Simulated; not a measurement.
Crystal: FeB.

```
Fe B
1.0
     2.48447    0.00000    0.00000
     0.00000    2.48447    0.00000
     0.00000    0.00000    2.48447
Fe B
1 1
Direct
  0.00000 0.00000 0.00000
  0.50000 0.50000 0.50000
```

The cell was built by a generator and needn't be a form met in nature.

```yaml
Program: an electronic-structure code
Task: relaxation of cell and atoms
Functional: HSE03
Potentials_or_basis: built-in PAW
Cutoff: "420 eV (not typed: the program's choice for these potentials)"
k_mesh: 6 × 6 × 6
Occupations: fermi-dirac, width 0.05 eV
Spin: collinear spin, ferromagnetic start
Starting_moments: "[3.0, 0.0] μB"
```

At the start: volume 7.67 Å³/atom.

Problem. Where does the relaxation end?

Solution. It ends after 5 steps and the volume is 7.46 Å³/atom (-2.7 %); space group Pm-3m (No. 221, to 0.05 Å); moment 0.75 μB per cell.

Step by step:
```
step  energy change (eV)  largest force (eV/Å)  volume (Å³)
   1              0.0000                0.0000        15.34
   2             -0.0097                0.0000        15.12
   3             -0.0130                0.0000        14.91
   4             -0.0130                0.0000        14.92
   5             -0.0123                0.0000        14.92
```

Final structure:
```
CELL_PARAMETERS angstrom
2.46165 0.00000 0.00000
0.00000 2.46165 0.00000
0.00000 0.00000 2.46165
ATOMIC_POSITIONS crystal
Fe 0.00000 0.00000 0.00000
B 0.50000 0.50000 0.50000
```

Caveat: the k mesh is coarse (spacing up to 0.42 Å⁻¹), so the values aren't converged, least of all with exact exchange; the magnetic or orbital state may not be the lowest; the plane-wave basis is chosen anew once the cell has moved, so the energies of steps on either side of that aren't comparable; a cell with one magnetic atom can't hold antiferromagnetic order, which such compounds often take; the PAW data sets come from PBE, with cores solved anew for the run's functional, which leaves a small shift of forces and pressure.

Time and hardware: the HSE03 cell relaxation behind this (2 atoms in its input) took 92 s on one NVIDIA H100 GPU, with 2 threads of AMD EPYC 7R13 (Zen 3). The host was shared, so the time is rough. The program was a development build.
